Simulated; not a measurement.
**Mo$_{2}$WS$_{6}$ (P-62m) at 2 levels of theory**

One geometry, relaxed with PBE; plane waves with PAW potentials, scalar-relativistic. No spin polarisation. Gaps are the least over mesh and band path; pressure is positive in compression.

```
Mo W S
1.0
     5.51997    0.00000    0.00000
    -2.75998    4.78043    0.00000
     0.00000    0.00000    7.89240
Mo W S
2 1 6
Direct
  0.33333 0.66667 0.00000
  0.66667 0.33333 0.00000
  0.00000 0.00000 0.00000
  0.33281 0.00000 0.19822
  0.00000 0.33281 0.19822
  0.66719 0.66719 0.19822
  0.33281 0.00000 0.80178
  0.00000 0.33281 0.80178
  0.66719 0.66719 0.80178
```

```csv
level,cutoff (eV),k mesh,gap (eV),pressure (GPa)
PBE,420,6×6×4,1.48,0.0
```

Question: What comes out on the same cell with LDA?

Answer:
```
level  cutoff (eV)  k mesh  gap (eV)  pressure (GPa)
  LDA          420   6×6×4      1.48            -5.5
```

Spin-orbit coupling matters for the bands of heavy elements and is left out. The cell holds layers, chains or molecules and no dispersion correction was added, so their binding is poorly described.

The cell was found from a structure generator's guess, not taken from experiment.

Wall-clock times with 9 atoms in the input, where recorded: PBE cell relaxation, 10 s; PBE single point, 64 s; LDA single point, 74 s. They ran on 4 threads of AMD EPYC 7R43 (Zen 3). This isn't a like-for-like benchmark. The hosts were shared with other jobs. The program was a development build.
